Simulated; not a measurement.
A plane-wave DFT run (scalar-relativistic PAW potentials unless the input names others): input and command.

```yaml
crystal:
  lattice:
    - [3.4621621678, 0.0, 0.0]
    - [0.0, 3.4621621678, 0.0]
    - [0.0, 0.0, 4.4320593295]
  atoms:
    - { symbol: Sr, position: [0.5, 0.5, 0.5] }
    - { symbol: Si, position: [0.0, 0.0, 0.0] }
basis:
  ecutwfc: 420
kpoints:
  mp_grid: { grid: [16, 16, 12] }
hamiltonian:
  xc: pbe
scf:
  occupations: { method: gaussian, width: 0.1 }
  max_iter: 75
output:
  forces: true
  eigenvalues: true
  stress: true
total_charge: -4
```

```bash
dft run input.yaml --threads 1 --pin off --max-ram 2560MiB --backend cpu --events-out ev --progress --plain --runs-dir out
```

Abridged log:
```
Basis set: ecut = 420 eV, 1027 PW (Γ), exchange–correlation on 48×48×60 points (8 copies of the dense FFT grid, shifted against one another)
Bands: 13, of which v1, the nominal top of the filled ones, is band 9 counted from 1 (8 counted from 0)
Symmetry: 16 space group operations
k-points: 315 of 3072
SCF iter   1: F=—  HF=-4169.548243 eV  |F-HF|=—  |Δ(HF+E_count)|=         —  Δρ=2.55e-1  dr2=6.65e1  ethr=1.77e-3  ⟨swp⟩=6.0  Hψ=27961  notcnv=0
SCF iter   2: F=—  HF=-4150.960432 eV  |F-HF|=—  |Δ(HF+E_count)|=    1.86e1  Δρ=1.23e-1  dr2=1.82e1  ethr=1.77e-3  ⟨swp⟩=4.0  Hψ=15607  notcnv=0  defer=15
SCF iter   3: F=—  HF=-4144.648900 eV  |F-HF|=—  |Δ(HF+E_count)|=    6.31e0  Δρ=3.52e-2  dr2=1.75e0  ethr=1.77e-3  ⟨swp⟩=7.1  Hψ=19132  notcnv=0  defer=28
SCF iter   4: F=—  HF=-4144.491222 eV  |F-HF|=—  |Δ(HF+E_count)|=   1.58e-1  Δρ=2.19e-2  dr2=8.09e-1  ethr=1.77e-3  ⟨swp⟩=5.6  Hψ=13336  notcnv=0  defer=22
SCF iter   5: F=—  HF=-4144.338130 eV  |F-HF|=—  |Δ(HF+E_count)|=   1.53e-1  Δρ=1.07e-2  dr2=1.92e-1  ethr=1.77e-3  ⟨swp⟩=2.7  Hψ=7626  notcnv=0  defer=5
SCF iter   6: F=—  HF=-4144.296489 eV  |F-HF|=—  |Δ(HF+E_count)|=   4.16e-2  Δρ=3.07e-3  dr2=1.62e-2  ethr=1.07e-3  ⟨swp⟩=3.3  Hψ=6732  notcnv=0  defer=7
SCF iter   7: F=—  HF=-4144.293247 eV  |F-HF|=—  |Δ(HF+E_count)|=   3.24e-3  Δρ=4.62e-4  dr2=3.00e-4  ethr=9.03e-5  ⟨swp⟩=2.1  Hψ=5847  notcnv=0  defer=2
SCF iter   8: F=—  HF=-4144.293230 eV  |F-HF|=—  |Δ(HF+E_count)|=   1.64e-5  Δρ=7.27e-5  dr2=2.39e-6  ethr=1.67e-6  ⟨swp⟩=2.4  Hψ=6507  notcnv=0  defer=2
SCF iter   9: F=—  HF=-4144.293260 eV  |F-HF|=—  |Δ(HF+E_count)|=   3.01e-5  Δρ=2.81e-5  dr2=5.43e-7  ethr=1.33e-8  ⟨swp⟩=2.2  Hψ=6953  notcnv=0  defer=2
SCF iter  10: F=-4144.293260 eV  HF=-4144.293260 eV  |F-HF|=2.24e-8  |Δ(HF+E_count)|=   9.87e-8  Δρ=1.10e-5  dr2=3.50e-8  ethr=5.56e-10  ⟨swp⟩=8.7  Hψ=33692  notcnv=0
SCF 1 converged in 10 iterations: F = -4144.293260 eV  dr2 = 3.50e-8
SCF converged after 10 iterations
Free energy (F): -4144.293260 eV
Harris-Foulkes:  -4144.293260 eV  (|F-HF|=2.24e-8)
Internal energy: -4144.283775 eV  (E = F + TS)
E sigma→0 (E₀):  -4144.288518 eV
Entropy (-TS):   -0.009485 eV (-4.742 meV/atom)
Fermi energy:    9.715488 eV
--- Forces (eV/Å), atoms counted from 1 ---
  atom   1  Sr     0.00000000     0.00000000     0.00000000
  atom   2  Si     0.00000000     0.00000000     0.00000000
--- Stress (GPa, compression-positive) ---
      -36.905669       0.000000       0.000000
        0.000000     -36.905669       0.000000
        0.000000       0.000000     -62.511710
  P = ⅓ Tr σ = -45.4410 GPa (-454.410 kbar)
```

Task: What is wrong with this input?

Result: The fault is a net charge on a solid that should be neutral, 4 electrons a cell too many, offset by a uniform background, so that energy and pressure hang on that convention (total_charge: not typed → -4, the first being the value of the sound run). Setting it back cures it. The run converged all the same, with a total energy on another zero, pressure -45.44 GPa (with the neutralising background of the charged cell), largest force 0.000 eV/Å, no gap on the mesh, so convergence alone doesn't show that an input is right. A reference run on usual settings, whose relaxation ended at this geometry, converged, and the end of its own relaxation has pressure 0.00 GPa, largest force 0.000 eV/Å, no gap on the mesh.

Time: 14 s on 1 thread of Arm Neoverse V2, on a shared host, peak memory 0.44 GiB.